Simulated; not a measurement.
Crystal: TePt.

```
Pt Te
1.0
     3.95488    0.00000    0.00000
    -1.97744    3.42502    0.00000
     0.00000    0.00000    3.85976
Pt Te
1 1
Cartesian
  0.0000 0.0000 0.0000
  1.9774 1.1417 1.9299
```

Measurements of this composition are mostly on another form, of space group No. 166.

| Property | Result |
| --- | --- |
| Program | unnamed code |
| Task | single point |
| Functional | PBE |
| Potentials or basis | built-in PAW |
| Cutoff | 420 eV (not typed: the program's choice for these potentials) |
| k mesh | 8 × 8 × 7 |
| Occupations | fermi-dirac, width 0.05 eV |
| Spin | no spin polarisation |

On this cell: pressure -11.6 GPa; largest force under 0.003 eV/Å; band gap on the k mesh none (metal or under the smearing width).

The same run follows on a disturbed copy (atoms moved at random, drawn with an rms of 0.05 Å):

```xyz
2
Lattice="3.9549 0.0000 0.0000 -1.9774 3.4250 0.0000 0.0000 0.0000 3.8598" Properties=species:S:1:pos:R:3 pbc="T T T"
Pt    0.0271    0.0113   -0.0529
Te    1.9246    1.1282    1.9510
```

Question: What changes?

Answer: The energy (extrapolated to zero smearing) moves by -5.0 meV/atom; pressure -11.3 GPa; largest force 0.167 eV/Å; band gap on the k mesh none (metal or under the smearing width).

Forces on the atoms (eV/Å):
```
Pt   0.105  0.030 -0.127
Te  -0.105 -0.030  0.127
```

Stress tensor (GPa, compression positive):
```
 -9.80  -0.65  -0.19
 -0.65  -9.51  -0.08
 -0.19  -0.08 -14.68
```

The energy falls, though the first cell shows no forces: that form is unstable against this distortion, unless noise or another electronic state is at work.

Cost: of two timed runs behind this (PBE single point; inputs of 2 atoms), the shorter needed 2.2 s of wall time and the longer 11 s, on one thread of Intel Xeon at 2.3 GHz. Launch command: `dft run input.yaml --threads 1 --pin off --max-ram 3584MiB --backend cpu --events-out ev --progress --plain --runs-dir out`. The hosts were shared, so the times are rough. The program was a development build.
